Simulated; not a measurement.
# SnO2: the cell at several levels of theory

Cell and atoms of SnO2 (2H monolayer) are relaxed in turn with PBE, r2SCAN, PBEsol, LDA and HSE06. This is a trial cell built on a prototype, not taken from a measured structure, and it needn't be the compound's ground state.

The runs shown are made with an electronic-structure code. PAW datasets, plane waves, zero pressure. All values are calculated for a non-magnetic cell, which may be hypothetical.

## (1) The cell

In-plane lattice: a = 2.605 Å, b = 2.605 Å, γ = 120.0°; thickness between the outer nuclei 2.54 Å. Around Sn lie 6 O at 1.97 Å; around O lie 3 Sn at 1.97 Å.

As a file:

```xyz
3
Lattice="2.6047 0.0000 0.0000 -1.3024 2.2558 0.0000 0.0000 0.0000 18.0000" Properties=species:S:1:pos:R:3 pbc="T T F"
Sn    0.0000    1.5038    9.0000
O     1.3024    0.7519   10.2716
O     1.3024    0.7519    7.7284
```
The sheet repeats along a and b alone.

## (2) Relaxation with PBE

Input file input.yaml:

```yaml
crystal:
  lattice:
    - [2.60473952, 0.0, 0.0]
    - [-1.30236976, 2.2557705946, 0.0]
    - [0.0, 0.0, 18.0]
  atoms:
    - { symbol: Sn, position: [0.3333333333, 0.6666666667, 0.5] }
    - { symbol: O, position: [0.6666666667, 0.3333333333, 0.5706447289] }
    - { symbol: O, position: [0.6666666667, 0.3333333333, 0.4293552711] }
  periodic: [true, true, false]
kpoints:
  mp_grid: { grid: [12, 12, 1] }
hamiltonian:
  xc: pbe
scf:
  occupations: { method: fermi_dirac, width: 0.02 }
relax:
  f_tol: 0.005
  cell: {}
```

After this run come: r2SCAN: cell and atoms; Relaxation with PBEsol; LDA: cell and atoms; Relaxing with HSE06.

Q: Predict the outcome of this session. Wanted: for each run, a; area; SCF geometries.

As calculated:

```
 level  a (Å)  area (Å²/atom)  SCF geometries
   PBE  3.102           2.778              14
r2SCAN  3.062           2.707               5
PBEsol  3.065           2.711               7
   LDA  3.040           2.667               7
 HSE06  3.055           2.694               5
```

In words: The first relaxation changed the area by +41.8 % from the start. LDA gives the smallest cell and PBE the largest; they differ by 4.1 % in area, a mean of 2.0 % in length. The meshes differ: PBE 12×12×1, r2SCAN 12×12×1, PBEsol 12×12×1, LDA 12×12×1, HSE06 6×6×1.

Wall-clock times with 3 atoms in the input: PBEsol relaxation, 11 s; LDA relaxation, 12 s; r2SCAN relaxation, 20 s; PBE relaxation, 23 s; HSE06 relaxation, 1.8 min. They ran on one NVIDIA H100 GPU, with one thread of AMD EPYC 7R13 (Zen 3). This isn't a like-for-like benchmark. The hosts were shared, and the program was a development build.
